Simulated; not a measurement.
# Ordered cells of (B,Ga)Sb on the zincblende lattice

Small ordered supercells, each relaxed with r2SCAN; x is the share of Ga. They stand for particular orderings, not for the random alloy. Computed values alone, no measurements; non-magnetic cells, some hypothetical.

GaB2Sb3 (P3m1, 6 atoms):
```
CELL_PARAMETERS angstrom
3.90648 0.00000 0.00000
-1.95324 3.38311 0.00000
0.00000 0.00000 9.72574
ATOMIC_POSITIONS crystal
B 0.00000 0.00000 0.98817
B 0.66667 0.33333 0.68071
Ga 0.33333 0.66667 0.33696
Sb 0.66667 0.33333 0.91505
Sb 0.33333 0.66667 0.60643
Sb 0.00000 0.00000 0.22268
```

GaBSb2 (Cm, 8 atoms):
```
CELL_PARAMETERS angstrom
6.62244 -1.99868 0.01965
6.62244 1.99868 0.01965
-1.18386 0.00000 6.94427
ATOMIC_POSITIONS crystal
B 0.99685 0.99685 0.98277
Ga 0.50333 0.50333 0.50415
B 0.25454 0.25454 0.76412
Ga 0.74630 0.74630 0.24372
Sb 0.54663 0.54663 0.15235
Sb 0.07775 0.07775 0.71639
Sb 0.82049 0.82049 0.91831
Sb 0.30411 0.30411 0.46818
```

GaBSb2 (P-4m2, 8 atoms):
```
CELL_PARAMETERS angstrom
4.00144 0.00000 0.00000
0.00000 4.00144 0.00000
0.00000 0.00000 11.53564
ATOMIC_POSITIONS crystal
B 0.50000 0.00000 0.89210
Sb 0.50000 0.50000 0.00000
B 0.00000 0.50000 0.10790
Sb 0.00000 0.00000 0.21701
Ga 0.50000 0.00000 0.35923
Sb 0.50000 0.50000 0.50000
Ga 0.00000 0.50000 0.64077
Sb 0.00000 0.00000 0.78299
```

Ga3BSb4 (Amm2, 8 atoms):
```
CELL_PARAMETERS angstrom
4.17736 0.00000 0.00000
0.00000 4.18963 5.94149
0.00000 -4.18963 5.94149
ATOMIC_POSITIONS crystal
B 0.00000 0.99812 0.99812
Ga 0.50000 0.00107 0.49977
Ga 0.50000 0.49977 0.00107
Ga 0.00000 0.49837 0.49837
Sb 0.50000 0.10906 0.10906
Sb 0.00000 0.11474 0.65374
Sb 0.00000 0.65374 0.11474
Sb 0.50000 0.62513 0.62513
```

d is direct, i indirect.
```tsv
cell	x	volume (Å³/atom)	gap, PBE (eV)	gap, r2SCAN (eV)	gap, HSE06 (eV)
GaB2Sb3 (P3m1, 6 atoms)	0.333	21.42	none (overlap 0.12)	0.01 i (Γ → M)	0.32 i (Γ → M)
GaBSb2 (Cm, 8 atoms)	0.500	22.99	0.14 d (Γ)	0.31 i (Γ → Y₂)	0.67 i (Γ → L₂)
GaBSb2 (P-4m2, 8 atoms)	0.500	23.09	0.06 i (Γ → Z)	0.19 i (Γ → Z)	0.57 i (Γ → Z)
Ga3BSb4 (Amm2, 8 atoms)	0.750	26.00	0	0.03 i (Σ₀–Γ (0.80) → Γ)	0.20 d (Γ)
```

Question: Which of the orderings at x = 0.500 has the lowest r2SCAN energy?

Answer: GaBSb2 (Cm, 8 atoms); above it GaBSb2 (P-4m2, 8 atoms) by 29 meV an atom.

No spin-orbit coupling is included; it can move band edges with weight on the heavy atoms by tenths of an eV.

Overlapping bands make a metal at that level, for which these meshes are coarse; small forces, stresses and energy differences are uncertain. A small overlap in a semilocal functional can be an artefact that a hybrid or GW lifts.

Where an edge lies off the special points, it is a point of the mesh or the k point where a search put PBE's edge or least direct gap, reused for the other functionals, whose own edges may lie a little apart.

The meshes of the hybrids are coarse, so their gaps aren't converged to the digits shown.

Wall times with 6 to 8 atoms in the input: PBE band structure (4 runs), 11 to 48 s each; r2SCAN single point (4 runs), 11 to 55 s each; PBE relaxation (3 runs), 25 to 51 s each; r2SCAN relaxation (4 runs), 42 s to 4.2 min each; HSE06 single point (4 runs), 81 s to 9.1 min each. They ran on 4 threads of various Arm Neoverse and Intel Xeon processors. Launch command: `dft run input.yaml --threads 4 --pin off --max-ram 6451MiB --backend cpu --events-out ev --progress --plain --runs-dir out`. Each time covers all that its run computed. The hosts were shared, and the program was a development build.
